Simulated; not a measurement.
# Relaxing BeSe in the rocksalt type

First guess:

```yaml
crystal:
  lattice:
    - [0.00000, 2.23228, 2.23228]
    - [2.23228, 0.00000, 2.23228]
    - [2.23228, 2.23228, 0.00000]
  atoms:
    - { symbol: Be, position: [0.00000, 0.00000, 0.00000] }
    - { symbol: Se, position: [0.50000, 0.50000, 0.50000] }
```

All numbers below come from DFT, PBE, PAW with the program's default frozen-core files, scalar-relativistic.

Cell and atoms relax within the symmetry of the start on a 14×14×14 k mesh with 0.05 eV Fermi–Dirac smearing.

The start is built from a prototype, known or not as a phase of this compound; the cutoff is 420 eV.

Task: What is the pressure of the first guess?

Result: 45.2 GPa.

Task: What does it relax to?

Result: a = 4.920 Å, b = 4.920 Å, c = 4.920 Å, α = 90.00°, β = 90.00°, γ = 90.00° (conventional cell), 14.88 Å³ per atom:
Space group Fm-3m (No. 225). a = 4.920 Å, b = 4.920 Å, c = 4.920 Å, α = 90.00°, β = 90.00°, γ = 90.00°
```csv
atom,site,symmetry,x,y,z
Be,4a,m-3m,0.0000,0.0000,0.0000
Se,4b,m-3m,0.5000,0.0000,0.0000
```

Task: How much energy does the relaxation release?

Result: 418 meV/atom.

Run time: the run behind this (2 atoms in its input) took 23 s (wall time) on one thread (processor not recorded). The program was a development build.
